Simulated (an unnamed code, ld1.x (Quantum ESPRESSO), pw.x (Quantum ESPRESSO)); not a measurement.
Equation-of-state test of one TM potential (magnesium (Mg))

- Element: magnesium
- Generator: ld1.x (Quantum ESPRESSO) 7.5
- Type: norm-conserving Troullier–Martins (Kleinman–Bylander form)
- Functional: PBE
- Relativity: scalar-relativistic
- Frozen core: [Ne]
- Valence charge: 2
- Reference configuration: 3s1.5 3p0.5
- Partial waves: 3s (bound): rc 2.40 bohr; 3p (bound): rc 2.05 bohr; 3d channel at 0.4 Ry: rc 2.55 bohr
- Local potential: all-electron potential smoothed inside 2.15 bohr (lloc = -1)
- Core correction: Bessel-smoothed model core, default radius (core density twice the valence density)

Crystal test: bcc Mg in pw.x 7.5, no spin, 13³ k-points, Fermi–Dirac smearing 0.01 Ry, cutoffs 50/200 Ry. The reference is all-electron LAPW (unnamed code) with the same functional, mesh and smearing; V0 and B0 come from Birch–Murnaghan fits to the pressures at five volumes. Errors are pseudo minus all-electron; Δ is the rms difference of the E(V) curves that follow from these fits, minima aligned, over ±6 % about the mean V0. Mesh and smearing are coarse, so the numbers serve the comparison and aren't converged zero-temperature values; the lattice is a test structure that the element need not adopt.

```json
{"V (Å³/atom)": "21.727", "P all-electron (GPa)": "2.20", "P pseudo (GPa)": "1.85"}
{"V (Å³/atom)": "22.298", "P all-electron (GPa)": "1.13", "P pseudo (GPa)": "0.81"}
{"V (Å³/atom)": "22.870", "P all-electron (GPa)": "0.19", "P pseudo (GPa)": "-0.11"}
{"V (Å³/atom)": "23.442", "P all-electron (GPa)": "-0.65", "P pseudo (GPa)": "-0.93"}
{"V (Å³/atom)": "24.014", "P all-electron (GPa)": "-1.38", "P pseudo (GPa)": "-1.64"}
```

All-electron: a0 = 3.583 Å (V0 = 22.99 Å³/atom), B0 = 34.7 GPa.

Pseudopotential: mean pressure error (GPa): -0.30; a0 (Å): 3.572; a0 error (%): -0.29; B0 error (%): +1.0; Δ (meV/atom): 1.5.

**Question.** At the middle volume, how do free energy and pressure move when the wave cutoff is lowered (ecutrho kept at four times it)?

**Answer.**

```tsv
cutoff (Ry)	shift of F (meV/atom)	shift of P (GPa)
22	+6.0	-0.19
30	+1.7	+0.01
40	+0.6	-0.02
```

The run at the middle volume (84 k-points, 6 iterations) took about 5.9 s on one core of a shared host (Neoverse-V2, 96 threads, 742 GiB, load 30).
